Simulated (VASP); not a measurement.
# Ba: relaxation of the cell

Ba, Im-3m (no. 229), 1 atom in the cell. SCAN; PAW potentials Ba_sv (PBE set).

The cell is changed on purpose: volume scaled by 0.95.

What the run is for: cell; Relaxation passes: 3.

## Input

INCAR.step1:
```
SYSTEM = Ba
METAGGA = SCAN
ISMEAR = -1
SIGMA = 0.02
LWAVE = .False.
LCHARG = .False.
NSW = 80
PREC = Accurate
LASPH = .True.
LREAL = .False.
ALGO = Normal
EDIFF = 1E-7
NELM = 120
GGA_COMPAT = .False.
IBRION = 2
ISIF = 3
EDIFFG = -0.002
NELMIN = 4
ENCUT = 650
LMIXTAU = .True.
KPAR = 4
POTIM = 0.5
```

INCAR.step4, as INCAR.step1 but for:
```
- NSW = 80
- IBRION = 2
- ISIF = 3
- EDIFFG = -0.002
- NELMIN = 4
- POTIM = 0.5
+ ISIF = 2
```

KPOINTS:
```
Automatic mesh
0
Gamma
  11 11 11
  0 0 0
```

POSCAR.step1:
```
Ba
1.0
   -2.4640087405      2.4640087405      2.4640087405
    2.4640087405     -2.4640087405      2.4640087405
    2.4640087405      2.4640087405     -2.4640087405
Ba
1
Direct
    0.0000000000      0.0000000000      0.0000000000
```

Commands (each step's output is kept before the next begins):
```
cat potpaw_PBE.64/Ba_sv/POTCAR > POTCAR
cp INCAR.step1 INCAR
cp POSCAR.step1 POSCAR
mpirun -np 4 vasp_std > vasp.out
cp CONTCAR POSCAR
mpirun -np 4 vasp_std > vasp.out
cp CONTCAR POSCAR
mpirun -np 4 vasp_std > vasp.out
cp CONTCAR POSCAR
cp INCAR.step4 INCAR
mpirun -np 4 vasp_std > vasp.out
```

## Result

- Volume (A^3): 63.985
- Pressure left (GPa): 0.00
- Ionic steps: 19
- SCF steps in all: 299

Ionic steps (each pass sets up its plane waves anew for its first cell):

| Pass | Step | Energy (eV) | Volume (A^3/atom) | Pressure (GPa) | SCF steps |
|---|---|---|---|---|---|
| 1 | 1 | -39.53659 | 59.8393 | 0.70 | 38 |
| 1 | 2 | -39.54373 | 62.1430 | 0.30 | 41 |
| 1 | 3 | -39.54530 | 64.5364 | -0.07 | 31 |
| 1 | 4 | -39.54542 | 64.0540 | -0.01 | 18 |
| 1 | 5 | -39.54542 | 63.9678 | 0.01 | 14 |
| 1 | 6 | -39.54542 | 63.9682 | 0.01 | 4 |
| 1 | 7 | -39.54542 | 63.9693 | 0.01 | 4 |
| 1 | 8 | -39.54542 | 63.9693 | 0.01 | 4 |
| 1 | 9 | -39.54542 | 63.9693 | 0.01 | 4 |
| 1 | 10 | -39.54542 | 63.9694 | 0.01 | 4 |
| 1 | 11 | -39.54542 | 63.9695 | 0.01 | 4 |
| 1 | 12 | -39.54542 | 63.9698 | 0.01 | 4 |
| 1 | 13 | -39.54542 | 63.9702 | 0.01 | 4 |
| 1 | 14 | -39.54542 | 63.9712 | 0.01 | 4 |
| 1 | 15 | -39.54542 | 63.9731 | 0.01 | 5 |
| 1 | 16 | -39.54542 | 63.9770 | 0.01 | 5 |
| 1 | 17 | -39.54542 | 63.9847 | 0.00 | 9 |
| 2 | 18 | -39.54654 | 63.9847 | 0.00 | 34 |
| 3 | 19 | -39.54654 | 63.9847 | 0.00 | 34 |

The volume after each pass is 63.9847, 63.9847, 63.9847 A^3/atom.

VASP 6.6.1 took 1070 s on 4 cores (Intel Xeon Platinum 8175M @ 2.50GHz (Skylake/Cascade Lake)), a shared host.
